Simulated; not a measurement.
# CuF (P1): convergence with wavefunction cutoff

Aim: find how far wavefunction cutoff must go before the results for CuF settle, at PBE. This setting moves, with any that are tied to it; all else stays.

All numbers are computed with an electronic-structure code; they aren't measurements. Logs are shortened: lines on timing, memory, paths and dates and some standing lists are left out, and cuts for length are marked.

### Step 1. The cell of the first run

The typed cell holds 2 atoms: a = 2.471 Å, b = 2.471 Å, c = 3.417 Å, α = 90.00°, β = 90.00°, γ = 90.00°.

The cell was built by a generator and needn't be a form met in nature.

The cell isn't the ideal one: atoms moved at random, drawn with an rms of 0.05 Å.

### Step 2. With wavefunction cutoff 400 eV

File input.yaml:

```yaml
crystal:
  lattice:
    - [2.47100655, 0.0, 0.0]
    - [0.0, 2.47100655, 0.0]
    - [0.0, 0.0, 3.41650139]
  atoms:
    - { symbol: Cu, position: [0.001677, 0.006176, -0.014221] }
    - { symbol: F, position: [0.510587, 0.502659, 0.509543] }
hamiltonian:
  xc: pbe
  pseudopotentials: { kind: nc, accuracy: stringent }
kpoints:
  mp_grid: { grid: [8, 8, 6] }
scf:
  occupations: { method: cold, width: 0.05 }
output:
  forces: true
  stress: true
  eigenvalues: true
basis:
  ecutwfc: "400 eV"
```

Potentials or basis: PseudoDojo stringent (PBE files).

Command:

```bash
$ dft run input.yaml --threads 2 --pin off --max-ram 5632MiB --backend cpu --events-out ev --progress --plain --runs-dir out
```

Wall time 5.4 s (2 threads of Arm Neoverse V1, shared host); peak memory 0.28 GiB.

What came out:

```
Free energy            : -5643.7117 eV
Pressure               : -81.4 GPa
Largest force          : 1.510 eV/Å
Band gap on the k mesh : none (metal or under the smearing width)
```

### Step 3. With wavefunction cutoff 500 eV

input.yaml, as its differences from that of step 2:

```diff
@@ -20,2 +20,2 @@
 basis:
-  ecutwfc: "400 eV"
+  ecutwfc: "500 eV"
```

Potentials or basis: PseudoDojo stringent (PBE files).

Command:

```bash
$ dft run input.yaml --threads 2 --pin off --max-ram 5632MiB --backend cpu --events-out ev --progress --plain --runs-dir out
```

Wall time 5.3 s (2 threads of Arm Neoverse V1, shared host); peak memory 0.3 GiB.

Results:

```yaml
Free_energy: -5777.3015 eV
Pressure: 5.9 GPa
Largest_force: 0.323 eV/Å
Band_gap_on_the_k_mesh: none (metal or under the smearing width)
```

### Step 4. With wavefunction cutoff 600 eV

input.yaml, as its differences from that of step 3:

```diff
@@ -20,2 +20,2 @@
 basis:
-  ecutwfc: "500 eV"
+  ecutwfc: "600 eV"
```

Command:

```bash
$ dft run input.yaml --threads 2 --pin off --max-ram 5632MiB --backend cpu --events-out ev --progress --plain --runs-dir out
```

It took 5.7 s on 2 threads of Arm Neoverse V1, shared host; peak memory 0.32 GiB.

What came out:

| Quantity | Value |
| --- | --- |
| Free energy | -5854.5764 eV |
| Pressure | -4.1 GPa |
| Largest force | 0.240 eV/Å |
| Band gap on the k mesh | none (metal or under the smearing width) |

### Step 5. With wavefunction cutoff 700 eV

input.yaml, as its differences from that of step 4:

```diff
@@ -20,2 +20,2 @@
 basis:
-  ecutwfc: "600 eV"
+  ecutwfc: "700 eV"
```

Command:

```bash
$ dft run input.yaml --threads 2 --pin off --max-ram 5632MiB --backend cpu --events-out ev --progress --plain --runs-dir out
```

It took 7.2 s on 2 threads of Arm Neoverse V1, shared host; peak memory 0.34 GiB.

Results:

```yaml
Free_energy: -5895.6077 eV
Pressure: 1.3 GPa
Largest_force: 0.274 eV/Å
Band_gap_on_the_k_mesh: none (metal or under the smearing width)
```

### Step 6. With wavefunction cutoff 850 eV

input.yaml, as its differences from that of step 5:

```diff
@@ -20,2 +20,2 @@
 basis:
-  ecutwfc: "700 eV"
+  ecutwfc: "850 eV"
```

Potentials or basis: PseudoDojo stringent (PBE files).

Command:

```bash
$ dft run input.yaml --threads 2 --pin off --max-ram 5632MiB --backend cpu --events-out ev --progress --plain --runs-dir out
```

It took 8.3 s on 2 threads of Arm Neoverse V1, shared host; peak memory 0.38 GiB.

The run converged. Its results:

```yaml
Free_energy: -5921.4758 eV
Pressure: 3.3 GPa
Largest_force: 0.108 eV/Å
Band_gap_on_the_k_mesh: none (metal or under the smearing width)
```

### Step 7. With wavefunction cutoff 1000 eV

input.yaml, as its differences from that of step 6:

```diff
@@ -20,2 +20,2 @@
 basis:
-  ecutwfc: "850 eV"
+  ecutwfc: "1000 eV"
```

Command:

```bash
$ dft run input.yaml --threads 2 --pin off --max-ram 5632MiB --backend cpu --events-out ev --progress --plain --runs-dir out
```

It took 14 s on 2 threads of Arm Neoverse V1, shared host; peak memory 0.42 GiB.

The run converged. Its results:

```
Free energy            : -5928.2363 eV
Pressure               : 3.9 GPa
Largest force          : 0.022 eV/Å
Band gap on the k mesh : none (metal or under the smearing width)
```

### Step 8. With wavefunction cutoff 1200 eV

input.yaml, as its differences from that of step 7:

```diff
@@ -20,2 +20,2 @@
 basis:
-  ecutwfc: "1000 eV"
+  ecutwfc: "1200 eV"
```

Command:

```bash
$ dft run input.yaml --threads 2 --pin off --max-ram 5632MiB --backend cpu --events-out ev --progress --plain --runs-dir out
```

It took 19 s on 2 threads of Arm Neoverse V1, shared host; peak memory 0.47 GiB.

It converged, with:

* Free energy: -5929.5641 eV
* Pressure: 4.5 GPa
* Largest force: 0.021 eV/Å
* Band gap on the k mesh: none (metal or under the smearing width)

### Step 9. With wavefunction cutoff 1400 eV

input.yaml, as its differences from that of step 8:

```diff
@@ -20,2 +20,2 @@
 basis:
-  ecutwfc: "1200 eV"
+  ecutwfc: "1400 eV"
```

Potentials or basis: PseudoDojo stringent (PBE files).

Command:

```bash
$ dft run input.yaml --threads 2 --pin off --max-ram 5632MiB --backend cpu --events-out ev --progress --plain --runs-dir out
```

It took 24 s on 2 threads of Arm Neoverse V1, shared host; peak memory 0.53 GiB.

It converged, with:

```yaml
Free_energy: -5929.6179 eV
Pressure: 4.6 GPa
Largest_force: 0.022 eV/Å
Band_gap_on_the_k_mesh: none (metal or under the smearing width)
```

### Step 10. With wavefunction cutoff 1700 eV

input.yaml, as its differences from that of step 9:

```diff
@@ -20,2 +20,2 @@
 basis:
-  ecutwfc: "1400 eV"
+  ecutwfc: "1700 eV"
```

Potentials or basis: PseudoDojo stringent (PBE files).

Command:

```bash
$ dft run input.yaml --threads 2 --pin off --max-ram 5632MiB --backend cpu --events-out ev --progress --plain --runs-dir out
```

Log:

```text
Warning: RAYON_NUM_THREADS=2 ignored (pool sized by the plan → 2); use --threads N
Engine: dft, aarch64-unknown-linux-gnu
Pseudopotentials: kind: nc
Pseudopotential: Cu, nc, valence charge 19, recommended cutoff 1414.992085 eV (normal), Cu.nc.paw (PseudoDojo's, or run here from an input of PseudoDojo's; its table is named by hamiltonian.pseudopotentials.accuracy)
Pseudopotential: F, nc, valence charge 7, recommended cutoff 1142.878222 eV (normal), F.nc.paw (PseudoDojo's, or run here from an input of PseudoDojo's; its table is named by hamiltonian.pseudopotentials.accuracy)
Functional definition: PBE
  parameter kappa = 0.804
  parameter beta = 0.06672455060314922
  exchange = pbe_x(kappa = kappa, mu = beta*pi^2/3)
  correlation = pbe_c(beta = beta)
Crystal: 2 atoms, lattice volume = 20.861 Å³
Basis set: ecut = 1700 eV, 3339 PW (Γ), exchange–correlation on 72×72×96 points (8 copies of the dense FFT grid, shifted against one another)
Bands: 17, of which v1, the nominal top of the filled ones, is band 13 counted from 1 (12 counted from 0)
Symmetry: 1 space group operations
Space group: P1 (ITA 1), of the structure as read, at distance tolerance 2.8e-5 Å
k-points: 196 of 384 (time reversal used)
Non-local potential: Cu, projectors of the file, l = 0: 2, l = 1: 2, l = 2: 2
Non-local potential: F, projectors of the file, l = 0: 2, l = 1: 2, l = 2: 1
Initial density: superposition of atomic densities (chi_scale 0.1, normalization cell, long waves kept (reshape's long-wave potential 0.05 eV rms))
Initial wavefunctions: pseudopotential atomic-orbital guess
Functional: x = pbe(κ = 0.804, μ = 0.2195149727645171), c = pbe(β = 0.06672455060314922)
SCF iter   1: F=—  HF=-5935.409561 eV  |F-HF|=—  |Δ(HF+E_count)|=         —  Δρ=3.83e-1  dr2=2.61e1  ethr=3.10e-3  ⟨swp⟩=5.4  Hψ=16515  notcnv=0
preconditioner: auto → none  [insulator: Δε(μ)=0.089 eV  Ē_g=15.530 eV  σ=0.050 eV  W_gap=0.74  n_scr=6 (ndim 8)  ℏωp=34.5 eV  f_vac=0.000  D(μ)=1.73/eV (n_scr^D=20)  ε∞_Penn≈5.9]
SCF iter   2: F=—  HF=-5937.467348 eV  |F-HF|=—  |Δ(HF+E_count)|=    2.06e0  S|Δr|=    0.00e0  Δρ=5.34e-1  dr2=4.21e1  ethr=3.10e-3  ⟨swp⟩=4.2  Hψ=11348  notcnv=0
SCF iter   3: F=—  HF=-5929.984427 eV  |F-HF|=—  |Δ(HF+E_count)|=    7.48e0  S|Δr|=    0.00e0  Δρ=9.93e-2  dr2=1.33e0  ethr=3.10e-3  ⟨swp⟩=3.6  Hψ=9149  notcnv=0  defer=16
SCF iter   4: F=—  HF=-5929.701287 eV  |F-HF|=—  |Δ(HF+E_count)|=   2.83e-1  S|Δr|=    0.00e0  Δρ=5.37e-2  dr2=2.99e-1  ethr=3.10e-3  ⟨swp⟩=2.1  Hψ=6122  notcnv=0  defer=1
SCF iter   5: F=—  HF=-5929.631127 eV  |F-HF|=—  |Δ(HF+E_count)|=   7.02e-2  S|Δr|=    0.00e0  Δρ=2.03e-2  dr2=5.45e-2  ethr=1.15e-3  ⟨swp⟩=2.0  Hψ=5683  notcnv=0
SCF iter   6: F=—  HF=-5929.620708 eV  |F-HF|=—  |Δ(HF+E_count)|=   1.04e-2  S|Δr|=    0.00e0  Δρ=7.86e-3  dr2=6.46e-3  ethr=2.10e-4  ⟨swp⟩=2.0  Hψ=5094  notcnv=0
SCF iter   7: F=—  HF=-5929.620210 eV  |F-HF|=—  |Δ(HF+E_count)|=   4.98e-4  S|Δr|=    0.00e0  Δρ=6.63e-3  dr2=5.25e-3  ethr=2.49e-5  ⟨swp⟩=1.0  Hψ=4900  notcnv=0
SCF iter   8: F=—  HF=-5929.619442 eV  |F-HF|=—  |Δ(HF+E_count)|=   7.68e-4  S|Δr|=    0.00e0  Δρ=4.34e-3  dr2=2.32e-3  ethr=2.02e-5  ⟨swp⟩=1.0  Hψ=3332  notcnv=0
SCF iter   9: F=—  HF=-5929.619018 eV  |F-HF|=—  |Δ(HF+E_count)|=   4.24e-4  S|Δr|=    0.00e0  Δρ=2.24e-3  dr2=6.07e-4  ethr=8.93e-6  ⟨swp⟩=1.0  Hψ=3332  notcnv=0
SCF iter  10: F=—  HF=-5929.618877 eV  |F-HF|=—  |Δ(HF+E_count)|=   1.41e-4  S|Δr|=    0.00e0  Δρ=2.50e-4  dr2=6.48e-6  ethr=2.34e-6  ⟨swp⟩=2.1  Hψ=4427  notcnv=0
SCF iter  11: F=—  HF=-5929.618878 eV  |F-HF|=—  |Δ(HF+E_count)|=   1.08e-6  S|Δr|=    0.00e0  Δρ=7.04e-5  dr2=2.71e-7  ethr=2.49e-8  ⟨swp⟩=2.8  Hψ=5911  notcnv=0
SCF iter  12: F=-5929.618878 eV  HF=-5929.618878 eV  |F-HF|=2.83e-8  |Δ(HF+E_count)|=   1.03e-7  S|Δr|=    0.00e0  Δρ=1.75e-5  dr2=3.51e-8  ethr=3.85e-10  ⟨swp⟩=5.9  Hψ=15793  notcnv=0
SCF 1 converged in 12 iterations: F = -5929.618878 eV  dr2 = 3.51e-8
SCF converged after 12 iterations
Stability not checked: this state was not tested for a lower state beside it, because cold or Methfessel-Paxton smearing, or corrected tetrahedra, fill the levels in a way that the test cannot read (fill_not_monotonic; see scf.lower_state_search)
Free energy (F): -5929.618878 eV
Harris-Foulkes:  -5929.618878 eV  (|F-HF|=2.83e-8)
Internal energy: -5929.619396 eV  (E = F + TS)
E sigma→0 (E₀):  -5929.619051 eV
Entropy (-TS):   0.000519 eV (0.259 meV/atom)
Fermi energy:    10.845773 eV
--- Per-component energies (eV) ---
  E_band       = -431.314455
  E_kinetic    = 2965.109292
  E_local      = -5433.619925  (includes V_loc(G=0)·N_el)
  E_nonlocal   = -1064.527070
  E_hartree    = 1968.632384
  E_xc         = -807.717090
  E_vxc        = -835.534121  (∫ρ·V_xc dr)
  E_ewald      = -3557.496988
  E_smearing   = 0.000519  (= −TS)
  E_closure    = 0.000000  (closes the sum)
  Σ components = -5929.618878   (vs F -5929.618878, Δ=0.00e0)
--- Forces (eV/Å), atoms counted from 1 ---
  atom   1  Cu    -0.01723749     0.00680630     0.01108702
  atom   2  F      0.01724293    -0.00680695    -0.01092129
  max |Σ_I F_I| component: 1.66e-4 eV/Å
--- Stress (GPa, compression-positive) ---
       12.102901      -0.000073       0.020951
       -0.000073      12.098884      -0.008281
        0.020951      -0.008281     -10.536993
  P = ⅓ Tr σ = 4.5549 GPa (45.549 kbar)
--- Band table (eV; the first three rows and the last of 196) ---
  k-point 0: bands = ["-100.0160", "-57.4590", "-57.4588", "-57.3251", "-12.3124", "5.7990", "7.3288", "8.2874", "8.3140", "8.3736", "10.1377", "10.3958", "10.3961", "10.6044", "22.7105", "24.8879", "30.5137"]
  k-point 1: bands = ["-100.0160", "-57.4590", "-57.4587", "-57.3255", "-12.2800", "4.7162", "8.2316", "8.2408", "8.3282", "8.3642", "10.4952", "10.4955", "10.6052", "10.6654", "20.7326", "26.9594", "30.6777"]
  k-point 2: bands = ["-100.0160", "-57.4589", "-57.4587", "-57.3261", "-12.2140", "3.5967", "8.1138", "8.1141", "8.3721", "9.0204", "10.6064", "10.6789", "10.6802", "12.3088", "18.1624", "29.9482", "30.7463"]
  k-point 195: bands = ["-100.0004", "-57.5365", "-57.5363", "-57.3111", "-10.9771", "5.4720", "5.4726", "5.6492", "10.0489", "10.4217", "10.4228", "10.4563", "11.0642", "17.9876", "17.9904", "20.5185", "23.6205"]
```

Wall time 33 s (2 threads of Arm Neoverse V1, shared host); peak memory 0.63 GiB.

What came out:

```yaml
Free_energy: -5929.6189 eV
Pressure: 4.6 GPa
Largest_force: 0.022 eV/Å
Band_gap_on_the_k_mesh: none (metal or under the smearing width)
```

### Step 11. Result

| wavefunction cutoff | energy less the tightest run, at zero smearing (meV/atom) | pressure (GPa) | largest force (eV/Å) | SCF cycles | CPU time (s) | peak memory (GiB) |
| --- | --- | --- | --- | --- | --- | --- |
| 400 eV | 142953.60 | -81.45 | 1.510 | 15 | 11 | 0.28 |
| 500 eV | 76158.80 | 5.88 | 0.323 | 10 | 10 | 0.3 |
| 600 eV | 37521.07 | -4.13 | 0.240 | 11 | 11 | 0.32 |
| 700 eV | 17005.63 | 1.30 | 0.274 | 9 | 14 | 0.34 |
| 850 eV | 4071.48 | 3.26 | 0.108 | 8 | 16 | 0.38 |
| 1000 eV | 691.29 | 3.89 | 0.022 | 12 | 28 | 0.42 |
| 1200 eV | 27.37 | 4.53 | 0.021 | 12 | 38 | 0.47 |
| 1400 eV | 0.51 | 4.55 | 0.022 | 12 | 48 | 0.53 |
| 1700 eV | 0.00 | 4.55 | 0.022 | 12 | 65 | 0.63 |

Against the tightest run, the energy stays within 1 meV/atom from 1400 eV on; the pressure stays within 0.1 GPa from 1200 eV on; the largest force stays within 0.005 eV/Å from 1000 eV on. The tightest run that finished is the yardstick and may itself not be fully converged.

Caveats: the run has no spin polarisation; semilocal functionals often make such compounds metallic where correlation or magnetic order opens a gap, which also shifts bond lengths.
